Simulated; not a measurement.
Computed with DFT PBE, scalar-relativistic, plane waves, PAW. Cutoff 420 eV, Γ-centred meshes of about 0.25 Å⁻¹ or finer for metals and 0.3 Å⁻¹ for insulators (2π included), Gaussian smearing. No spin polarisation.

Relaxed structures of BP2, with energies over the first row. Coordination counts P atoms around B (those within 1.25 times the shortest such distance or 1.15 times the sum of covalent radii).

| # | form | sites | V (Å³/atom) | coordination | ΔE (meV/atom) |
| --- | --- | --- | --- | --- | --- |
| 1 | P3m1 | B 1a, 1c; P 1a, 1c, 1b, 1c | 13.6 | B 4 | 0 |
| 2 | P-3m1 | B 2d; P 2d, 2c | 14.7 | B 4 | 153 |

A further structure, relaxed alike:

```cif
data_structure
_symmetry_space_group_name_H-M 'P 1'
_symmetry_Int_Tables_number 1
_cell_length_a 3.2745
_cell_length_b 5.0086
_cell_length_c 5.5002
_cell_angle_alpha 74.827
_cell_angle_beta 89.279
_cell_angle_gamma 74.462
_cell_volume 83.72
loop_
_atom_site_label
_atom_site_type_symbol
_atom_site_fract_x
_atom_site_fract_y
_atom_site_fract_z
_atom_site_occupancy
B1 B 0.48358 0.05307 0.83549 1
B2 B 0.51642 0.94693 0.16451 1
P1 P 0.50769 0.45630 0.70469 1
P2 P 0.49231 0.54370 0.29531 1
P3 P 0.04881 0.90966 0.70585 1
P4 P 0.95119 0.09034 0.29415 1
```

Problem. Place it among the others.

Solution. It is the highest, 177 meV/atom above row 1, with space group P-1 (No. 2) and 14.0 Å³/atom. Counting P atoms around B, this cell has B 3 and row 1 has B 4. This cell holds B–B pairs (shortest 1.74 Å) and P–P chains (shortest 2.18 Å); row 1 holds P–P nets (shortest 2.23 Å). B is surrounded by 1 B at 1.74 Å and 3 P at 1.97–1.99 Å; P on its first site has 1 B at 1.98 Å, 1 P at 2.18 Å and 1 P at 2.37 Å; around P on its second site lie 2 B at 1.97–1.99 Å, 1 P at 2.20 Å and 1 P at 2.37 Å.

The k mesh leaves some 4 meV/atom of noise in the energy of each metallic cell. No dispersion correction is applied, so the spacing and binding between layers, chains or molecules are poorly described (P3m1, P-3m1), and this can change margins and order among such cells. With atoms moved at random, row 1 came back. Row 2 and the further cell had no clear such test and can be saddle points.

Wall time of the runs, where recorded: PBE cell relaxation (3 runs, 6 atoms), 39 s to 2.8 min each on one thread; PBE phonon run, 6.6 min on 3 threads. They ran on Intel Xeon at 2.7 GHz. Launch command of the longest: `dft run input.yaml --threads 3 --pin off --max-ram 7680MiB --backend cpu --events-out ev --progress --plain --runs-dir out`. The times give a sense of scale, and aren't a controlled comparison. The hosts were shared with other jobs. The program was a development build.
